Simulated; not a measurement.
**What DFT gives for AsRu**

```yaml
crystal:
  lattice:
    - [2.60727, 2.60727, 0.00000]
    - [-2.60727, 2.60727, 0.00000]
    - [0.00000, 0.00000, 5.21455]
  atoms:
    - { symbol: Ru, position: [0.00000, 0.00000, 0.00000] }
    - { symbol: Ru, position: [0.50000, 0.50000, 0.50000] }
    - { symbol: As, position: [0.00000, 0.00000, 0.50000] }
    - { symbol: As, position: [0.50000, 0.50000, 0.00000] }
```

Method: PBE, collinear spin; PAW, plane waves to 420 eV, 5×5×4 Γ-centred mesh, fermi-dirac occupations (width 0.1 eV), atoms fixed.

No atom carries over 0.3 μB, and the net moment is 0.38 μB a cell; the state need not be the lowest.

Q: Is there a gap?

A: It is a metal, with about 7.4 states/eV a cell as the mean within 0.25 eV of the Fermi level, mostly Ru d (71 %) and As p (19 %).

Q: Describe some of the short contacts.

A: Ru–As at 2.61 Å: least valence density 0.39 e/Å³ and ELF 0.37 there. These are pseudo-fields; inside the PAW spheres they differ from the all-electron ones.

Q: Is the cell too large or too small?

A: The pressure is -10.7 GPa (compression positive), so with the atoms held at these fractions the cell would first shrink.

Q: Are the atoms at rest?

A: The forces vanish by the symmetry of the sites.

Origin: a known structure type with other elements, at an estimated volume, so it need not be a known compound. Caveats: the k mesh is coarse if the cell is a metal.

Run time: the run behind this (4 atoms in its input) needed 34 s of wall time on one thread (processor not recorded). The program was a development build.
